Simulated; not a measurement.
Level of theory: DFT PBE, scalar-relativistic, plane waves, PAW. Cutoff 420 eV, Γ-centred meshes of about 0.25 Å⁻¹ or finer for metals and 0.3 Å⁻¹ for insulators (2π included), Gaussian smearing. No spin polarisation.

Relaxed structures of CdGa2O2, with energies over the first row. Coordination counts O atoms around Cd and Ga (those within 1.25 times the shortest such distance or 1.15 times the sum of covalent radii; a plus sign parts nearer from farther groups; the shortest distance is added where it exceeds 1.18 times the sum of covalent radii).

```
#      form               sites  V (Å³/atom)           coordination  ΔE (meV/atom)
1     P-3m1  Cd 1a; Ga 2d; O 2d         15.6  Cd 6 from 3.7 Å, Ga 3              0
2  P6_3/mmc  Cd 2a; Ga 4f; O 4f         17.4  Cd 6 from 3.7 Å, Ga 3              2
```

A further structure, relaxed alike:

Space group P-1 (No. 2). a = 3.289 Å, b = 4.071 Å, c = 7.104 Å, α = 74.74°, β = 86.19°, γ = 89.99°
```
atom  site  symmetry       x       y       z
  Cd    1a        -1  0.0000  0.0000  0.0000
  Ga    2i         1  0.7668  0.8070  0.3735
   O    2i         1  0.7525  0.2656  0.4669
```

Question: Place it among the others.

Answer: It is the lowest, 59 meV/atom below row 1, with space group P-1 (No. 2) and 18.3 Å³/atom. Counting O atoms around Cd and Ga, this cell has Cd 6+6 from 3.8 Å, Ga 4 and row 1 has Cd 6 from 3.7 Å, Ga 3. Cd has 2 Ga at 2.62 Å; Ga has 2 O at 1.96–1.98 Å, 2 O at 2.13–2.14 Å and 1 Cd at 2.62 Å; O has 2 Ga at 1.96–1.98 Å and 2 Ga at 2.13–2.14 Å.

Weakly bound directions are ill-defined at this level, which has no dispersion term (P-3m1, P6_3/mmc), and this can change margins and order among such cells. Trial moments fell under 0.15 μB along the way in P-3m1 and P6_3/mmc; another start might hold them. With atoms moved at random, the further cell came back. Row 1 and row 2 had no clear such test and can be saddle points. Some candidate types were left out of the draw beforehand, so a known form may be missing.

Wall-clock times, where recorded: PBE single point (4 runs, 5 to 10 atoms), 7.4 to 16 s each on one thread; PBE cell relaxation (3 runs, 5 to 10 atoms), 80 s to 13 min each on one thread; PBE phonon run, 26 min on 3 threads. They ran on Arm Neoverse V2. Launch command of the longest: `dft run input.yaml --threads 3 --pin off --max-ram 7680MiB --backend cpu --events-out ev --progress --plain --runs-dir out`. This isn't a like-for-like benchmark. The hosts were shared, and the program was a development build.
